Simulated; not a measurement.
# Cu (hcp type): a single-point run

Aim: a sound single-point run of Cu (hcp type). The structure is shown as the input types it.

Method: DFT, LDA, all-electron PAW with datasets made for the crystal, scalar-relativistic.

1 further run of the same task is left out (it didn't finish). Runs told in other sessions of the task aren't counted.

## Step 1: The starting structure

It takes space group P6_3/mmc (No. 194, hexagonal). The conventional cell has a = 4.862 Å, b = 4.862 Å, c = 7.877 Å, α = 90.00°, β = 90.00°, γ = 120.00°.

As a file:

```cif
data_structure
_symmetry_space_group_name_H-M 'P 1'
_symmetry_Int_Tables_number 1
_cell_length_a 4.8624
_cell_length_b 4.8624
_cell_length_c 7.8771
_cell_angle_alpha 90.000
_cell_angle_beta 90.000
_cell_angle_gamma 120.000
_cell_volume 161.29
loop_
_atom_site_label
_atom_site_type_symbol
_atom_site_fract_x
_atom_site_fract_y
_atom_site_fract_z
_atom_site_occupancy
Cu1 Cu 0.33333 0.66667 0.25000 1
Cu2 Cu 0.66667 0.33333 0.75000 1
```

## Step 2: Input and run

File input.yaml:

```yaml
crystal:
  lattice:
    - [4.86238802, 0.0, 0.0]
    - [-2.43119401, 4.21095155, 0.0]
    - [0.0, 0.0, 7.8770686]
  atoms:
    - { symbol: Cu, position: [0.3333333333, 0.6666666667, 0.25] }
    - { symbol: Cu, position: [0.6666666667, 0.3333333333, 0.75] }
kpoints:
  mp_grid: { grid: [13, 13, 7] }
scf:
  occupations: { method: fermi_dirac, width: 0.05 }
  max_iter: 80
hamiltonian:
  xc: lda
  pseudopotentials: { kind: all_electron, datasets: crystal }
output:
  forces: true
  stress: true
  eigenvalues: true
  efg: { contact_densities: true }
```

Started as:

```bash
> dft run input.yaml --threads 1 --pin off --max-ram 2048MiB --backend cpu --events-out ev --progress --plain --runs-dir out
```

What happens when this is run?

The run converged and reported no error, with warnings (crystal datasets made). That alone doesn't make the input a sound one.

Lengths in bohr were typed where ångström are read, so every distance is 1.89 times too long and the bonds are broken. The shortest distance in the input is 4.84 Å, between atoms 1 (Cu) and 2 (Cu).

Fix: divide the lengths by 1.8897.

Time and hardware: of two timed runs behind this (inputs of 2 atoms), the shorter needed 10 s of wall time and the longer 15 s, on one thread of Arm Neoverse V1. The hosts were shared with other jobs. The program was a development build.
